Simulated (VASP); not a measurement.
# Settings for CNH₅: nudged elastic band

CNH₅, molecule in box, 7 atoms in the cell. PBE, nudged elastic band; PAW potentials C, N, H (PBE set). VASP 6.6.1.

Wanted: barrier within 0.02 eV.

Path: methyl rotation in H3CNH2; Moving images: 3.

The series start from Cutoff ENCUT (eV): 400; SCF threshold EDIFF (eV): 1e-5; PREC: Normal; LREAL: no. Each series keeps the choices made before it, and each single choice may use up half of a tolerance. Times cover all steps of a run.

## Cutoff ENCUT (eV)

| Cutoff ENCUT (eV) | Barrier (eV) |
|---|---|
| 350 | 0.082 |
| 400 | 0.080 |
| 450 | 0.079 |
| 500 | 0.079 |
| 550 | 0.079 |
| 600 (reference) | 0.079 |

## SCF threshold EDIFF (eV)

| SCF threshold EDIFF (eV) | Barrier (eV) | Time (s) |
|---|---|---|
| 0.001 | 0.082 | 210 |
| 0.0001 | 0.082 | 214 |
| 1e-5 | 0.082 | 671 |
| 1e-6 (reference) | 0.082 | 456 |

## PREC

| PREC | Barrier (eV) | Time (s) |
|---|---|---|
| Normal | 0.082 | 210 |
| Accurate | 0.082 | 412 |

## LREAL

| LREAL | Barrier (eV) | Time (s) |
|---|---|---|
| no | 0.082 | 210 |
| Auto | 0.082 | 275 |

## Question

The rows run from the loosest to the tightest (no order: PREC, LREAL). For each series: choose the loosest value from which every tighter one stays within half of the tolerance; where there is no order, keep the first row unless others stay within half of the tolerance and take at least 30 % less time, and then take the fastest.

## Answer

- Cutoff ENCUT (eV): 350
- SCF threshold EDIFF (eV): 0.001
- PREC: Normal
- LREAL: no

## All choices together

| Input | Barrier (eV) | Time (s) |
|---|---|---|
| chosen settings | 0.082 | 210 |
| reference settings throughout | 0.079 | 1148 |

The tolerance is met.

## The input

INCAR.step1:
```
SYSTEM = H5CN
  PREC = Normal
  ENCUT = 350
  EDIFF = 0.001
  ISMEAR = 0
  SIGMA = 0.01
  ISYM = 0
  LREAL = .FALSE.
  LASPH = .TRUE.
  NELM = 100
  ALGO = Normal
  LWAVE = .FALSE.
  LCHARG = .FALSE.
  IBRION = 2
  NSW = 100
  ISIF = 2
  EDIFFG = -0.02
  POTIM = 0.5
```

INCAR.step3, as INCAR.step1 but for:
```
- IBRION = 2
- NSW = 100
- ISIF = 2
- EDIFFG = -0.02
- POTIM = 0.5
+ IBRION = 1
+ POTIM = 0.3
+ NSW = 200
+ EDIFFG = -0.05
+ SPRING = -5
+ IMAGES = 3
```

KPOINTS:
```
k-points
0
Gamma
  1 1 1
```

00/POSCAR:
```
H5CN
1.0
    9.0000000000      0.0000000000      0.0000000000
    0.0000000000      9.5000000000      0.0000000000
    0.0000000000      0.0000000000      9.0000000000
C N H
1 1 5
Direct
    0.4987209643      0.5702779634      0.5009576389
    0.4981934393      0.4156862367      0.5009535749
    0.3875158380      0.6207710149      0.5009769069
    0.4416401404      0.3786678704      0.5919337120
    0.4416232417      0.3786719349      0.4099594854
    0.5594967505      0.6083205667      0.5994243293
    0.5594947370      0.6083338341      0.4025022279
```

01/POSCAR:
```
H5CN
1.0
    9.0000000000      0.0000000000      0.0000000000
    0.0000000000      9.5000000000      0.0000000000
    0.0000000000      0.0000000000      9.0000000000
C N H
1 1 5
Direct
    0.4983146890      0.5666374963      0.5020610541
    0.4989642415      0.4134796916      0.5015789798
    0.4050901962      0.6236666699      0.5556987377
    0.4418795940      0.3786388161      0.5925499824
    0.4417871568      0.3786022760      0.4106739405
    0.5984577736      0.6096949668      0.5555197614
    0.5021914599      0.6100095045      0.3886254193
```

02/POSCAR:
```
H5CN
1.0
    9.0000000000      0.0000000000      0.0000000000
    0.0000000000      9.5000000000      0.0000000000
    0.0000000000      0.0000000000      9.0000000000
C N H
1 1 5
Direct
    0.4992969603      0.5701097368      0.5021759683
    0.4992969603      0.4160004737      0.5021759683
    0.4441041270      0.6197697368      0.5977727599
    0.4426395159      0.3802302632      0.5924393017
    0.4426395159      0.3802302632      0.4119126350
    0.6140965261      0.6071944737      0.4990417321
    0.4446115056      0.6071944737      0.4011895099
```

03/POSCAR:
```
H5CN
1.0
    9.0000000000      0.0000000000      0.0000000000
    0.0000000000      9.5000000000      0.0000000000
    0.0000000000      0.0000000000      9.0000000000
C N H
1 1 5
Direct
    0.4983141275      0.5667965764      0.5011703318
    0.5006830769      0.4137722567      0.5026555374
    0.5000211157      0.6191896865      0.6107570490
    0.4439397283      0.3787745640      0.5937406864
    0.4447976741      0.3771881776      0.4117409551
    0.5961169434      0.6097942574      0.4434541138
    0.4028124451      0.6152139025      0.4431892018
```

04/POSCAR:
```
H5CN
1.0
    9.0000000000      0.0000000000      0.0000000000
    0.0000000000      9.5000000000      0.0000000000
    0.0000000000      0.0000000000      9.0000000000
C N H
1 1 5
Direct
    0.4965045473      0.5707203755      0.4999662215
    0.5015442791      0.4163473800      0.5030006458
    0.5559030571      0.6124702263      0.5975856470
    0.4459234208      0.3789240189      0.5943478153
    0.4474493234      0.3758509603      0.4122415835
    0.5557666923      0.6087368875      0.4006074792
    0.3835937910      0.6176795726      0.4989584831
```

POSCAR.step1:
```
H5CN
1.0
    9.0000000000      0.0000000000      0.0000000000
    0.0000000000      9.5000000000      0.0000000000
    0.0000000000      0.0000000000      9.0000000000
C N H
1 1 5
Direct
    0.4985939206      0.5701097368      0.5009582679
    0.4985939206      0.4160004737      0.5009582679
    0.3882082540      0.6197697368      0.5009582679
    0.4419364762      0.3802302632      0.5912216012
    0.4419364762      0.3802302632      0.4106949346
    0.5587080317      0.6071944737      0.5988104901
    0.5587080317      0.6071944737      0.4031060457
```

POSCAR.step2:
```
H5CN
1.0
    9.0000000000      0.0000000000      0.0000000000
    0.0000000000      9.5000000000      0.0000000000
    0.0000000000      0.0000000000      9.0000000000
C N H
1 1 5
Direct
    0.5007030397      0.5701097368      0.5021759683
    0.5007030397      0.4160004737      0.5021759683
    0.5558958730      0.6197697368      0.5977727599
    0.4440455952      0.3802302632      0.5924393017
    0.4440455952      0.3802302632      0.4119126350
    0.5553884944      0.6071944737      0.4011895099
    0.3859034739      0.6071944737      0.4990417321
```

Commands (each step's output is kept before the next begins):
```
cat potpaw_PBE.64/C/POTCAR potpaw_PBE.64/N/POTCAR potpaw_PBE.64/H/POTCAR > POTCAR
cp INCAR.step1 INCAR
cp POSCAR.step1 POSCAR
mpirun -np 2 vasp_gam > vasp.out
cp POSCAR.step2 POSCAR
mpirun -np 2 vasp_gam > vasp.out
# 00 and 04 hold the relaxed ends, the second shifted as a whole so that the mean position stays; the images between are interpolated (pair-distance (IDPP), through a guessed midpoint)
cp INCAR.step3 INCAR
mpirun -np 3 vasp_gam > vasp.out
```

The chosen input took VASP 6.6.1 210 s on 3 cores (Intel Xeon Platinum 8488C (Sapphire Rapids)), a shared host.
